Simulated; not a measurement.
## SiO2 (Pnma) at 3 levels of theory

One geometry, relaxed with PBE; plane waves with PAW potentials, scalar-relativistic. No spin polarisation. Gaps are the least over mesh and band path; pressure is positive in compression.

```cif
data_structure
_symmetry_space_group_name_H-M 'Pnma'
_symmetry_Int_Tables_number 62
_cell_length_a 8.7670
_cell_length_b 2.6933
_cell_length_c 4.4246
_cell_angle_alpha 90.000
_cell_angle_beta 90.000
_cell_angle_gamma 90.000
_cell_volume 104.47
loop_
_atom_site_label
_atom_site_type_symbol
_atom_site_symmetry_multiplicity
_atom_site_Wyckoff_symbol
_atom_site_fract_x
_atom_site_fract_y
_atom_site_fract_z
_atom_site_occupancy
Si1 Si 4 c 0.63540 0.25000 0.04136 1
O1 O 4 c 0.77445 0.25000 0.33845 1
O2 O 4 c 0.46590 0.25000 0.79011 1
```

| level | cutoff (eV) | k mesh | gap (eV) | pressure (GPa) |
| --- | --- | --- | --- | --- |
| PBE | 420 | 4×8×6 | 5.62 | 0.0 |
| r2SCAN | 500 | 4×8×6 | 6.49 | -8.9 |
| LDA | 420 | 4×8×6 | 5.56 | -12.5 |

It was reached by relaxing an invented guess, and it needn't be the stable form of this composition.

Wall-clock times with 12 atoms in the input, where recorded: PBE cell relaxation, 63 s; PBE single point, 1.8 min; LDA single point, 1.9 min; r2SCAN single point, 3.3 min. They ran on one thread of Arm Neoverse V1. The times give a sense of scale, and aren't a controlled comparison. The hosts were shared, and the program was a development build.
